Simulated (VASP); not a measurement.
Wanted: the native input for a VASP 6.6.1 run.

| Item | Value |
| --- | --- |
| Task | single point |
| Functional | r2SCAN |
| Potentials or basis | VASP PAW PBE potentials, release 64 (Sn_d, S) |
| Cutoff | 520 eV |
| k mesh | 8 × 8 × 8 |
| Occupations | gaussian, width 0.01 eV |
| Spin | no spin polarisation |
| Dipole correction | no |
| Further INCAR settings | ALGO = Normal; EDIFF = 1e-06; NBANDS = 20 |

SnS2:

```xyz
3
Lattice="1.8307 1.0570 5.9267 -1.8307 1.0570 5.9267 0.0000 -2.1139 5.9267" Properties=species:S:1:pos:R:3 pbc="T T T"
Sn    0.0000    0.0000    0.0000
S     0.0000    0.0000    4.4670
S     0.0000    0.0000   13.3132
```

The cell was built by a generator and needn't be a form met in nature.

The cell isn't the ideal one: uniaxial_z strain -1.5%.

One way to write it, as run:

POSCAR

```
SnS2
1.0
    1.8307252305      1.0569697046      5.9267381936
   -1.8307252305      1.0569697046      5.9267381936
    0.0000000000     -2.1139394093      5.9267381936
Sn S
1 2
Direct
    0.0000000000      0.0000000000      0.0000000000
    0.2512363772      0.2512363772      0.2512363772
    0.7487636228      0.7487636228      0.7487636228
```

INCAR.step1

```
SYSTEM = SnS2
ALGO = Normal ; EDIFF = 1E-4
ENCUT = 520 ; GGA = PE
ISMEAR = 0 ; LASPH = .True.
LCHARG = .False. ; LREAL = .False.
LWAVE = .True. ; NBANDS = 20
NELM = 100 ; PREC = Accurate
SIGMA = 0.01
```

INCAR.step2

```
SYSTEM = SnS2
ALGO = Normal ; EDIFF = 1E-6
ENCUT = 520 ; ISIF = 2
ISMEAR = 0 ; ISTART = 1
LASPH = .True. ; LCHARG = .False.
LMIXTAU = .True. ; LREAL = .False.
LWAVE = .False. ; METAGGA = R2SCAN
NBANDS = 20 ; NELM = 100
PREC = Accurate ; SIGMA = 0.01
```

KPOINTS

```
k-points
0
Gamma
  8 8 8
  0 0 0
```

Potentials or basis: VASP PAW PBE potentials, release 64 (Sn_d, S).

Launch:

```bash
$ cat potpaw_PBE.64/Sn_d/POTCAR potpaw_PBE.64/S/POTCAR > POTCAR
$ cp INCAR.step1 INCAR
$ mpirun -np 1 vasp_std > vasp.out
$ cp INCAR.step2 INCAR
$ mpirun -np 1 vasp_std > vasp.out
```

It gave:

The pressure is 1.1 GPa and the largest force is 0.039 eV/Å. The band gap on the k mesh is 1.34 eV, indirect (least direct gap 1.53 eV).

Caveat: the PAW data sets were made with another functional, which shifts forces and pressure a little; spin-orbit coupling is left out, which moves the levels of the heavy elements.

It took 13 min on 1 thread of AMD EPYC 7R43 64-Core Processor (Zen 3), with other jobs on the host, peak memory 0.37 GiB.
